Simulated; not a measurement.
# ZrS2 (P-6m2): further runs, part 2 of 2

Earlier steps stand in the parts before.

## (4) Single point, HSE06 form with a typed share of exact exchange

input.yaml

```yaml
crystal:
  lattice:
    - [4.2754, 0.0, 0.0]
    - [-2.1377, 3.70261, 0.0]
    - [0.0, 0.0, 3.609]
  atoms:
    - { symbol: Zr, position: [0.66667, 0.33333, 0.5] }
    - { symbol: S, position: [0.0, 0.0, 0.5] }
    - { symbol: S, position: [0.33333, 0.66667, 0.0] }
hamiltonian:
  xc: { exchange: pbe, correlation: pbe, exx: { coeff: 0.25, omega: 0.4 } }
  pseudopotentials: { kind: paw }
kpoints:
  mp_grid: { grid: [4, 4, 4] }
scf:
  occupations: { method: fermi_dirac, width: 0.05 }
output:
  forces: true
  stress: true
  eigenvalues: true
```

Potentials or basis: built-in PAW.

Launch:

```sh
$ dft run input.yaml --threads 2 --pin off --max-ram 5632MiB --backend cpu --events-out ev --progress --plain --runs-dir out
```

Standard output:

```text
Warning: the atoms were moved onto the symmetric positions of the space group found under crystal.symmetry.tolerance 1.0e-5 (fractional; no operation is sought that the atoms, as they stand in a round, miss by more than twice it, and no atom is moved by as much as it), and the run uses the moved positions. Before a round's move an operation carried an atom to 4.28e-5 Å from where it should land, the largest such distance. Atom 0 (counting from 0) moved farthest, by 2.47e-5 Å; the longest move in fractions of the cell, of whichever atom, is 0.47 of the tolerance, in 1 round. To run the atoms as typed, lower crystal.symmetry.tolerance until the operations that they miss are no longer found, or set crystal.symmetry.detect: false (a key that needs symmetry detection or time reversal refuses this as the deck is read). The positions used, in the order of the run's atom list: position: [0.6666666666666666, 0.3333333333333333, 0.5]; position: [0.0, 0.0, 0.5]; position: [0.3333333333333333, 0.6666666666666666, 0.0]; The lattice was moved too: crystal.lattice keeps the space group found at crystal.symmetry.tolerance 1.0e-5 only nearly: the operation that it misses by the most changes a squared length by the fraction 2.33e-6. The run uses the lattice that is a stretch of the typed one, with no rotation, onto the one that keeps every operation to a double's rounding (on a very oblique basis the stretch itself rounds by more); the deck's lattice vector that moved farthest moved by 2.88e-6 Å. To run the lattice as typed, set crystal.symmetry.tolerance under 2.33e-6, the least fraction by which an operation that the lattice misses changes a squared length (the same key also sets how far an atom may lie from its image, so lowering it can lose operations that the atoms keep only within it), or set crystal.symmetry.detect: false, as for the atoms. crystal.lattice made exact, in Å and degrees: [[4.275402880205171, 0.0, 0.0], [-2.1377014401025853, 3.702607505670835, 0.0], [0.0, 0.0, 3.609]]. Pasted over the deck's crystal.lattice, beside positions in fractional coordinates, it runs the same cell (given as lengths and angles, that cell in the form's own orientation, a rigid turn of the misfit's size from the one run here, for which a checkpoint.post_process_only pass over this run's state can be refused: where this run relaxes nothing, give such a pass this deck's own crystal.lattice, as typed; behind a relaxation, as crystal.lattice, the state's own cell, identity.cell in its checkpoint.json), and a matrix so pasted ends this notice, except on a very skew basis of the lattice, where the rounding of the pasted numbers themselves can read as a misfit: the cell is then moved again, and that move is told again. The lattice as run is in this notice's lattice.as_run_ang field (Run.prep()["deck_notices"] in Python, the deck_notice line of an events file, deck_notices of dft run --dry-run=json, or deck_notices in record.json in the deck's checkpoint.write directory).
Warning: output.stress: scf.convergence.dr2_threshold = 1e-7 eV (the SCF's general default) is looser than the 3e-10 eV advised for a printed stress (1e-10 eV for each atom of the cell: 3). What an SCF threshold leaves in a stress goes as its square root, and in the free energy as the threshold itself, and one threshold admits the most on a small cell: of the crystals measured, under no hybrid functional and no lock of the moments, on runs that ended without the residual-converged pass, on stresses that held no estimate of that error, the worst erred by over 100 MPa in a component at 1e-7 eV an atom and by under 5 at 1e-10. Set scf.convergence.dr2_threshold to 3e-10 eV or tighter. The threshold is an SCF's pass mark: one that does not reach it within its budget of iterations ends unconverged, or closes short of it on a stop that the run arms, and scf.convergence.dr2_threshold's page says what that costs each kind of run
Warning: output.stress: scf.exx.energy_threshold = 1e-6 eV is looser than the 3e-8 eV advised for a stress under a hybrid functional (1e-8 eV for each atom of the cell: 3). Every SCF of the exchange loop can meet its threshold on dr2 while the loop round them stops early: no threshold on dr2 bounds what that leaves in the stress. Set scf.exx.energy_threshold to 3e-8 eV or tighter. The threshold is the loop's pass mark: a loop that does not reach it within its budget of cycles ends unconverged, and scf.exx.energy_threshold's page has the law
Warning: RAYON_NUM_THREADS=2 ignored (pool sized by the plan → 2); use --threads N
Engine: dft, aarch64-unknown-linux-gnu
Pseudopotentials: kind: paw
Pseudopotential: Zr, paw, valence charge 12, recommended cutoff 420 eV (normal), Zr.paw
Pseudopotential: S, paw, valence charge 6, recommended cutoff 420 eV (normal), S.paw
Functional definition: unnamed
  parameter a_1 = 0.25
  parameter omega_1 = 0.4/angstrom
  exchange = pbe_x + (-a_1)*pbe_x_sr(omega_1) + a_1*exact_x_sr(omega_1)
  correlation = pbe_c
Crystal: 3 atoms, lattice volume = 57.131 Å³
Basis set: ecut = 420 eV, 1123 PW (Γ), exchange–correlation on 60×60×50 points (8 copies of the dense FFT grid, shifted against one another)
Bands: 16, of which v1, the nominal top of the filled ones, is band 12 counted from 1 (11 counted from 0)
Symmetry: 12 space group operations
Space group: P-6m2 (ITA 187), of the structure as read, at distance tolerance 3.9e-5 Å
k-points: 12 of 64 (time reversal used)
Non-local potential: Zr, projectors of the file, l = 0: 3, l = 1: 2, l = 2: 2, l = 3: 2
Non-local potential: S, projectors of the file, l = 0: 2, l = 1: 2, l = 2: 2
PAW form: soft (Blöchl's): semilocal exchange-correlation on the pseudo side does not see the compensation charge
PAW frozen core: Zr, regenerated for the run's functional, and the local potential with it (the file was generated under x = pbe(κ = 0.804, μ = 0.2195149727645171), c = pbe(β = 0.06672455060314922))
PAW frozen core: S, regenerated for the run's functional, and the local potential with it (the file was generated under x = pbe(κ = 0.804, μ = 0.2195149727645171), c = pbe(β = 0.06672455060314922))
PAW one-centre angular grid: Zr, 590 points (default); XC on 64 Gauss nodes
PAW one-centre angular grid: S, 110 points (default); XC on 64 Gauss nodes
Initial density: superposition of atomic densities (neutral atoms: chi_scale 0, normalization atom), corrected by the library's trained network
Initial wavefunctions: pseudopotential atomic-orbital guess
Functional: x = pbe(κ = 0.804, μ = 0.2195149727645171), c = pbe(β = 0.06672455060314922), warm-up for x = pbe(κ = 0.804, μ = 0.2195149727645171) + 0.25 (exact − pbe) at short range (hse, ω = 0.4 Å⁻¹), c = pbe(β = 0.06672455060314922)
SCF iter   1: F=—  HF=-5990.980956 eV  |F-HF|=—  |Δ(HF+E_count)|=         —  Δρ=5.95e-3  dr2=2.32e-2  ethr=1.77e-3  ⟨swp⟩=5.9  Hψ=809  notcnv=0
preconditioner: auto → none  [insulator: Δε(μ)=0.143 eV  Ē_g=7.724 eV  σ=0.050 eV  W_gap=0.61  n_scr=8 (ndim 8)  ℏωp=19.7 eV  f_vac=0.000  D(μ)=1.17/eV (n_scr^D=8)]
iter 2 solved again at ethr=4.72e-6 eV; its pass at ethr=9.66e-5 eV (dr2=1.13e-3 eV) is discarded
SCF iter   2: F=—  HF=-5990.978883 eV  |F-HF|=—  |Δ(HF+E_count)|=   2.07e-3  Δρ=1.92e-3  dr2=9.91e-4  ethr=4.72e-6  ⟨swp⟩=3.7  Hψ=819  notcnv=0
[... 35 lines left out ...]
hybrid SCF converged: 2 outer / 11 inner (+7 warm-up), last move |dexx| = 2.41e-7 eV, tail = 3.94e-9 eV
Stability not checked: this state was not tested for a lower state beside it, because the functional holds exact exchange (a hybrid, or Hartree-Fock), whose exchange loop this test does not read (fock_operator; see scf.lower_state_search)
Free energy (F): -5994.359042 eV
Frozen-core exchange: fock
Harris-Foulkes:  -5994.359042 eV  (|F-HF|=4.90e-10)
Internal energy: -5994.355465 eV  (E = F + TS)
E sigma→0 (E₀):  -5994.357254 eV
Entropy (-TS):   -0.003577 eV (-1.192 meV/atom)
Fermi energy:    10.543496 eV
--- Per-component energies (eV) ---
  E_band       = -130.424193
  E_kinetic    = 544.694615
  E_local      = -873.510707  (includes V_loc(G=0)·N_el)
  E_nonlocal   = 134.384730
  E_hartree    = 273.305041
  E_xc         = -295.657588
  E_vxc        = -301.592379  (∫ρ·V_xc dr)
  E_exx        = -45.718190  (= α·E_x^exact, valence–valence)
  E_paw        = -4171.802644  (= ΣΔE_a)
  E_vpaw       = -89.574721  (= ΣTr[D̂ρ^β])
  E_aug_tail   = 0.000026  (compensation charges beyond the density's cutoff)
  E_ewald      = -1559.474213
  E_core_change = -0.576536  (= ΣΔE_core)
  E_smearing   = -0.003577  (= −TS)
  E_closure    = 0.000001  (closes the sum)
  Σ components = -5994.359042   (vs F -5994.359042, Δ=0.00e0)
--- Forces (eV/Å), atoms counted from 1 ---
  atom   1  Zr    -0.00000000    -0.00000000    -0.00000000
  atom   2  S      0.00000000     0.00000000     0.00000000
  atom   3  S     -0.00000000    -0.00000000    -0.00000000
  max |Σ_I F_I| component: 2.22e-16 eV/Å
--- Stress (GPa, compression-positive) ---
       -2.994430       0.000000      -0.000000
        0.000000      -2.994430      -0.000000
       -0.000000      -0.000000       1.142254
  P = ⅓ Tr σ = -1.6155 GPa (-16.155 kbar)
--- Band table (eV; the first three rows and the last of 12) ---
  k-point 0: bands = ["-42.6271", "-19.2628", "-19.2628", "-19.2311", "-5.4069", "-1.5678", "4.6851", "4.6851", "7.1813", "9.0447", "9.0447", "9.5128", "11.3086", "12.4338", "12.4338", "15.3759"]
  k-point 1: bands = ["-42.6215", "-19.3185", "-19.2533", "-19.2533", "-4.8887", "-2.0522", "5.0698", "5.0698", "6.5977", "8.3648", "8.3648", "9.4558", "11.2362", "12.0968", "12.0968", "15.6826"]
  k-point 2: bands = ["-42.6160", "-19.4044", "-19.2439", "-19.2439", "-3.8831", "-3.0752", "5.6187", "5.6187", "6.9553", "7.5533", "7.6429", "7.6429", "11.4639", "11.4639", "13.8937", "15.6788"]
  k-point 11: bands = ["-42.6125", "-19.3900", "-19.3268", "-19.2794", "-3.2123", "-2.8900", "4.3038", "4.3939", "6.2052", "6.9015", "8.4871", "9.7978", "12.4370", "13.1708", "13.8785", "14.1956"]
```

It took 11 s on 2 threads of Arm Neoverse V2, shared host; peak memory 0.78 GiB.

What came out:

```
Free energy            : -5994.3590 eV
Pressure               : -1.6 GPa
Band gap on the k mesh : 0.30 eV, direct
```

Caveat: the k mesh is coarse (spacing up to 0.44 Å⁻¹), so the values aren't converged, least of all with exact exchange; the PAW data sets come from PBE, with cores solved anew for the run's functional, which leaves a small shift of forces and pressure; the thresholds are loose for stress. A k mesh can miss the band edges.

## (5) Single point, HSE06 form with a typed share of exact exchange

Edit input.yaml of step 4 so:

```diff
@@ -10,3 +10,3 @@
 hamiltonian:
-  xc: { exchange: pbe, correlation: pbe, exx: { coeff: 0.25, omega: 0.4 } }
+  xc: { exchange: pbe, correlation: pbe, exx: { coeff: 0.25, omega: 0.6 } }
   pseudopotentials: { kind: paw }
@@ -20 +20,5 @@
   eigenvalues: true
+  write_density: true
+  write_potential: true
+  elf: true
+  volumetric_format: npy
```

Launch:

```sh
$ dft run input.yaml --threads 2 --pin off --max-ram 5632MiB --backend cpu --events-out ev --progress --plain --runs-dir out
```

It took 11 s on 2 threads of Arm Neoverse V2, shared host; peak memory 0.79 GiB.

It converged, with:

```yaml
Free_energy: -5994.2750 eV
Pressure: -1.1 GPa
```

Stress tensor (GPa, compression positive):
```
-2.08  0.00  0.00
 0.00 -2.08  0.00
 0.00  0.00  0.85
```

Levels at points of the mesh, in eV from the Fermi level:
| k point | band 8 | band 9 | band 10 | band 11 | band 12 | band 13 | band 14 | band 15 | band 16 |
| --- | --- | --- | --- | --- | --- | --- | --- | --- | --- |
| (0.00, 0.00, 0.00) | -5.67 | -3.21 | -1.39 | -1.39 | -1.05 | 0.80 | 1.79 | 1.79 | 4.69 |
| (0.00, 0.00, -0.50) | -4.75 | -3.45 | -2.86 | -2.77 | -2.77 | 0.84 | 0.84 | 3.23 | 5.01 |
| (0.00, -0.50, 0.00) | -4.78 | -3.14 | -3.02 | -1.85 | -0.98 | 1.21 | 1.38 | 1.48 | 3.75 |
| (0.00, -0.50, -0.50) | -5.80 | -3.69 | -3.53 | -2.04 | -0.91 | 1.72 | 2.69 | 3.04 | 3.32 |

Caveat: the k mesh is coarse (spacing up to 0.44 Å⁻¹), so the values aren't converged, least of all with exact exchange; the PAW data sets come from PBE, with cores solved anew for the run's functional, which leaves a small shift of forces and pressure; the thresholds are loose for stress.

## (6) Summary

```csv
screening (1/Å),gap on the mesh (eV),pressure (GPa)
0.2,0.55,-2.2
0.3,0.40,-1.9
0.4,0.30,-1.6
0.6,-,-1.1
```

Alike in all rows: task single point; level HSE06 form with a typed share of exact exchange; potentials or basis built-in PAW; no spin polarisation; cell as given; k mesh 4 × 4 × 4; cutoff (eV) 420; smearing fermi-dirac 0.05 eV; the mesh is coarse, so values aren't converged.

Caveats: all runs use coarse meshes; the PAW data sets come from PBE, with cores solved anew for the run's functional, which leaves a small shift of forces and pressure; the thresholds are loose for stress.

Total energies depend on the potentials used, so only differences within one code and one set of settings carry meaning.
